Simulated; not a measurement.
KAlGe: reading a single point

```yaml
crystal:
  lattice:
    - [4.51031, 0.00000, 0.00000]
    - [0.00000, 4.51031, 0.00000]
    - [0.00000, 0.00000, 8.04468]
  atoms:
    - { symbol: K, position: [0.25000, 0.25000, 0.61800] }
    - { symbol: K, position: [0.75000, 0.75000, 0.38200] }
    - { symbol: Ge, position: [0.25000, 0.25000, 0.21700] }
    - { symbol: Ge, position: [0.75000, 0.75000, 0.78300] }
    - { symbol: Al, position: [0.75000, 0.25000, 0.00000] }
    - { symbol: Al, position: [0.25000, 0.75000, 0.00000] }
```

Level: PBE, no spin polarisation; 420 eV; 8×8×4 Γ-centred mesh; fermi-dirac occupations (width 0.1 eV); the program, fixed geometry.

(1) Is it stable against the elements?

(2) Is the cell too large or too small?

(3) How is the charge shared?

(4) What happens at the Fermi level?

(5) Which atom feels the largest force, and which way?

Origin: a known structure type with other elements, at an estimated volume, so it need not be a known compound. Caveats: atoms or cell far from equilibrium.

Results:

(1) -0.10 eV an atom against the elements' usual phases (free molecules for gases, crystals otherwise, with no correction for O₂ or N₂), so it is bound against them; other compounds may still compete. Relaxing would lower it.

(2) The pressure is -3.3 GPa (compression positive), so with the atoms held at these fractions the cell would first shrink; the forces are large, so a full relaxation may end otherwise.

(3) Bader charges in e: K +0.69, Al +0.67, Ge -1.36. In the mean K gives up most and Ge takes most.

(4) It is a metal, with about 0.63 states/eV a cell as the mean within 0.25 eV of the Fermi level, mostly Ge p (65 %), Al s (15 %) and Al p (13 %).

(5) The largest is on Ge4 (and as large on other atoms): 1.50 eV/Å, components (0.00, 0.00, 1.50). It makes 52° with the line to a nearest neighbour, Al5 at 2.85 Å.

The run behind this (6 atoms in its input) took 36 s (wall time) on one thread (processor not recorded). The program was a development build.
